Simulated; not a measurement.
Input of a run:

Contents of input.yaml:

```yaml
crystal:
  lattice:
    - [5.45632772, 0.0, 0.0]
    - [0.0, 2.45425787, 2.07716247]
    - [0.0, -2.45425787, 2.07716247]
  atoms:
    - { symbol: Ga, position: [0.0, 0.13800646, 0.13800646] }
    - { symbol: As, position: [0.0, 0.69429999, 0.69429999] }
hamiltonian:
  xc: pbe
  pseudopotentials: { kind: paw }
kpoints:
  mp_grid: { grid: [5, 8, 8] }
scf:
  occupations: { method: fermi_dirac, width: 0.05 }
output:
  forces: true
  stress: true
  eigenvalues: true
  write_density: true
  write_potential: true
  elf: true
  volumetric_format: npy
```

Potentials or basis: built-in PAW.

Command:

```bash
$ dft run input.yaml --threads 2 --pin off --max-ram 5632MiB --backend cpu --events-out ev --progress --plain --runs-dir out
```

(1) Estimate the largest force.

(2) Predict the band gap on the k mesh.

(3) Estimate the pressure.

Answers

(1) 12.367 eV/Å.

(2) none (metal or under the smearing width).

(3) 38.1 GPa.

Caveat: the pressure on the cell as given is tens of GPa; this functional lacks dispersion, which binds the layers, so the pressure and a relaxed spacing across them are unreliable; forces of over 1 eV/Å show positions far from the minimum, so gaps and moduli don't describe the material at rest.
